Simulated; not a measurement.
**Calculated gradients and hyperfine constants around a point defect for GaN with Gd replacing Ga**

Defect: Gd replacing Ga, neutral cell, 32 atoms; a supercell of GaN (wurtzite type, P6_3mc) built from a COD entry, with the ions relaxed around the defect (PBE).

```xyz
32
Lattice="6.3600 0.0000 0.0000 -3.1800 5.5079 0.0000 0.0000 0.0000 10.3320" Properties=species:S:1:pos:R:3 pbc="T T T"
Gd    0.0026    1.8386    0.0536
Ga    0.0026    1.8386    5.1439
Ga   -1.5691    4.6031   -0.0297
Ga   -1.6024    4.5839    5.1659
Ga    3.1826    1.8176   -0.0297
Ga    3.1827    1.8560    5.1659
Ga    1.5744    4.6031   -0.0297
Ga    1.6077    4.5839    5.1659
Ga    1.6186    0.9057    2.6493
Ga    1.6159    0.9072    7.6821
Ga    0.0027    3.7046    2.6493
Ga    0.0026    3.7014    7.6821
Ga    4.7467    0.9057    2.6492
Ga    4.7494    0.9072    7.6821
Ga    3.1827    3.6746    2.5507
Ga    3.1827    3.6746    7.7517
N     0.0027    1.8386    2.2471
N     0.0027    1.8386    7.1110
N    -1.5799    4.5969    1.9321
N    -1.6085    4.5804    7.0837
N     3.1827    1.8300    1.9321
N     3.1827    1.8631    7.0837
N     1.5852    4.5969    1.9321
N     1.6138    4.5804    7.0837
N     1.6113    0.9099    4.5749
N     1.7220    0.8460    9.5842
N     0.0027    3.6961    4.5749
N     0.0027    3.8240    9.5842
N     4.7540    0.9099    4.5749
N     4.6433    0.8459    9.5842
N     3.1826    3.6746    4.4895
N     3.1827    3.6746    9.7053
```

Atom numbers follow the list; atoms alike are taken as one site, whose name carries the number of the first.

The defect sits at fractional position (0.1673, 0.3338, 0.0052).

Computed with an electronic-structure code: DFT, r2SCAN, plane waves and PAW, scalar-relativistic, collinear spin, 500 eV cutoff, Γ-centred 4×4×2 k-points, Fermi–Dirac smearing 0.01 eV. Start moments as typed (μB): 7 on each Gd, none on the rest.

Conventions: |V_zz| ≥ |V_yy| ≥ |V_xx|, η = (V_xx − V_yy)/V_zz, C_Q = eQV_zz/h.

Moments used: Q(157Gd) = 1350 mb; Q(14N) = 20.44 mb; Q(69Ga) = 171.0 mb.

A_iso = (2μ₀/3) g_e μB g_N μN ρ_s(0)/(2S h), the Fermi-contact part, from the all-electron spin density at the nucleus; none is given for heavy atoms that carry spin.

The last gradient column comes from a run on the pure host: its own cell of 4 atoms at the same lattice, r2SCAN, 12×12×7 k-points, ions relaxed with PBE. Small differences can come from the two k-meshes.

Q: List the sites by distance from the defect with their parameters.

A: The cell carries 7 unpaired electrons (S = 7/2).

```json
{"site": "Gd", "atoms alike": "1", "distance (Å)": "0.00", "V_zz (10²¹ V/m²)": "-8.47", "η": "0.00", "C_Q (MHz)": "-277", "V_zz (η) in the pure host": "Ga 0.45 (0.00)", "m (μB)": "6.76", "A_iso (MHz)": "–"}
{"site": "N26", "atoms alike": "3", "distance (Å)": "2.14", "V_zz (10²¹ V/m²)": "-5.78", "η": "0.00", "C_Q (MHz)": "-2.86", "V_zz (η) in the pure host": "0.038 (0.00)", "m (μB)": "-0.02", "A_iso (MHz)": "-1.4 (14N)"}
{"site": "N17", "atoms alike": "1", "distance (Å)": "2.19", "V_zz (10²¹ V/m²)": "-6.00", "η": "0.00", "C_Q (MHz)": "-2.96", "V_zz (η) in the pure host": "0.038 (0.00)", "m (μB)": "-0.02", "A_iso (MHz)": "-1.2 (14N)"}
{"site": "Ga3", "atoms alike": "3", "distance (Å)": "3.18", "V_zz (10²¹ V/m²)": "3.47", "η": "0.54", "C_Q (MHz)": "14.4", "V_zz (η) in the pure host": "0.45 (0.00)", "m (μB)": "0.00", "A_iso (MHz)": "0.8 (69Ga)"}
{"site": "Ga9", "atoms alike": "3", "distance (Å)": "3.20", "V_zz (10²¹ V/m²)": "2.09", "η": "0.88", "C_Q (MHz)": "8.65", "V_zz (η) in the pure host": "0.45 (0.00)", "m (μB)": "0.00", "A_iso (MHz)": "0.9 (69Ga)"}
{"site": "N18", "atoms alike": "1", "distance (Å)": "3.27", "V_zz (10²¹ V/m²)": "-0.013", "η": "0.00", "C_Q (MHz)": "-0.007", "V_zz (η) in the pure host": "0.038 (0.00)", "m (μB)": "0.00", "A_iso (MHz)": "0.4 (14N)"}
{"site": "Ga10", "atoms alike": "3", "distance (Å)": "3.28", "V_zz (10²¹ V/m²)": "1.25", "η": "0.25", "C_Q (MHz)": "5.17", "V_zz (η) in the pure host": "0.45 (0.00)", "m (μB)": "0.00", "A_iso (MHz)": "0.3 (69Ga)"}
{"site": "N19", "atoms alike": "3", "distance (Å)": "3.69", "V_zz (10²¹ V/m²)": "0.40", "η": "0.86", "C_Q (MHz)": "0.200", "V_zz (η) in the pure host": "0.038 (0.00)", "m (μB)": "0.00", "A_iso (MHz)": "0.2 (14N)"}
{"site": "N32", "atoms alike": "1", "distance (Å)": "3.73", "V_zz (10²¹ V/m²)": "-0.16", "η": "0.00", "C_Q (MHz)": "-0.078", "V_zz (η) in the pure host": "0.038 (0.00)", "m (μB)": "0.01", "A_iso (MHz)": "0.4 (14N)"}
{"site": "N31", "atoms alike": "1", "distance (Å)": "5.76", "V_zz (10²¹ V/m²)": "0.043", "η": "0.00", "C_Q (MHz)": "0.021", "V_zz (η) in the pure host": "0.038 (0.00)", "m (μB)": "0.00", "A_iso (MHz)": "0.0 (14N)"}
{"site": "Ga4", "atoms alike": "3", "distance (Å)": "6.02", "V_zz (10²¹ V/m²)": "-0.45", "η": "0.05", "C_Q (MHz)": "-1.84", "V_zz (η) in the pure host": "0.45 (0.00)", "m (μB)": "0.00", "A_iso (MHz)": "0.0 (69Ga)"}
```

The nearest sites are listed, then the nearest (where missing) and the farthest of each element: 11 of 16 sites, with |V_zz| up to 1.91 on the others.

Against the pure host, among the host's own atoms, the gradient tensor moves most on N17 at 2.19 Å, by 6.04 along its most changed direction (V_zz from 0.038 to -6.00); on Ga4, the farthest listed (6.02 Å), it moves by 0.90. On Ga9 and Ga10 the largest value lies along another axis than in the host, so the two V_zz can't be compared directly. On Ga4 the defect's part outweighs the host's, and V_zz turns sign along the same axis.

The impurity has 4 N at 2.14–2.19 Å; also 1 N at 3.27 Å.

The defect repeats with the cell of 32 atoms, so it feels its images. Ga3, N19, N32, N31 and Ga4 lie about as near to a second image as to the first, so V_zz and η there (zeros too) aren't those beside a lone defect. The program didn't check the stability of this electronic state in full, so a lower one may lie near. Without spin–orbit coupling the gradients at and beside Gd can be off by some per cent, at some sites by more. The cell keeps the host's lattice, and with the defect in it the r2SCAN pressure is 8 GPa. Where η is near 1 the sign of V_zz means little. Semilocal functionals spread defect spins too far and underestimate core polarisation. Measured constants also hold orbital terms, which on transition-metal ions can be as large as the contact part and opposite in sign. On Gd A_iso is a small difference of large parts, and can be wrong severalfold and even in sign.

Of two timed runs behind this (inputs of 4 to 32 atoms), the shorter took 41 s of wall time and the longer 3.6 min, on 1 to 4 threads of Arm Neoverse N1 or Intel Xeon at 2.5 GHz (Skylake/Cascade Lake). Launch command of the longer: `dft run input.yaml --threads 4 --pin off --max-ram 10240MiB --backend cpu --events-out ev --progress --plain --runs-dir out`. The machines were shared with other jobs. The program was a development build.
